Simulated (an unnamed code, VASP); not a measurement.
**Co: VASP beside the unnamed code**

INCAR

```
SYSTEM = Co
PREC = Accurate ; ENCUT = 520
EDIFF = 1E-6 ; ISMEAR = -1
SIGMA = 0.1 ; LREAL = .False.
LASPH = .True. ; NELM = 80
ALGO = Normal ; ISIF = 2
LWAVE = .False. ; LCHARG = .False.
GGA = RE ; NBANDS = 10
```

KPOINTS

```
Automatic mesh
0
Gamma
  15 15 15
  0 0 0
```

The input POSCAR:

```
Co
1.0
    2.3884179695      0.0000000000      0.0000000000
    0.0000000000      2.3884179695      0.0000000000
    0.0000000000      0.0000000000      2.3884179695
Co
1
Direct
    0.0000000000      0.0000000000      0.0000000000
```

Input for the unnamed code:

```yaml
crystal:
  lattice:
    - [2.3884179695, 0.0, 0.0]
    - [0.0, 2.3884179695, 0.0]
    - [0.0, 0.0, 2.3884179695]
  atoms:
    - { symbol: Co, position: [0.0, 0.0, 0.0] }
hamiltonian:
  xc: revpbe
  pseudopotentials:
    kind: paw
    paw:
      Co: "pseudopotentials/Co.paw"
basis:
  ecutwfc: 420
  fft_grid_basis: typed
kpoints:
  mp_grid: { grid: [15, 15, 15], shift: [0, 0, 0] }
magnetization:
  spin_polarized: false
scf:
  occupations: { method: fermi_dirac, width: 0.1 }
  lower_state_search: "off"
output:
  stress: true
```

Alike in both runs: task single point; functional revPBE; k mesh 15 × 15 × 15; occupations fermi-dirac, width 0.1 eV; no spin polarisation.

|  | VASP | unnamed code |
| --- | --- | --- |
| version | VASP 6.6.1 | unnamed code |
| potentials or method | VASP PAW PBE potentials, release 64 (Co) | plane waves (420 eV) with PAW, scalar-relativistic |
| plane-wave cutoff (eV) | 520 | 420 |
| valence electrons in the cell | 9 | 17 |

The unnamed code gave:

* pressure (GPa): -14.6

Q: Which values does VASP return?

A: Pressure (GPa): -14.8.

The two sets of potentials don't hold the same shells in valence.

Caveats: the PAW data sets were made with another functional, which shifts forces and pressure a little (VASP); the run has no spin polarisation. Spin polarisation is off, so any magnetic state and its effect on volume and gap are missing.

Cost of the runs:

|  | VASP | unnamed code |
| --- | --- | --- |
| wall time | not given | 1.1 s |
| run on | 1 core | 2 threads |
| processor | Intel Xeon 6975P-C (Granite Rapids) | Arm Neoverse N1 |
| launch command | `mpirun -np 1 vasp_std > vasp.out` | not recorded |

Each time is that of a single run on a host shared with other jobs, which can slow it. A run may also have computed things that aren't shown. The unnamed code was a development build.
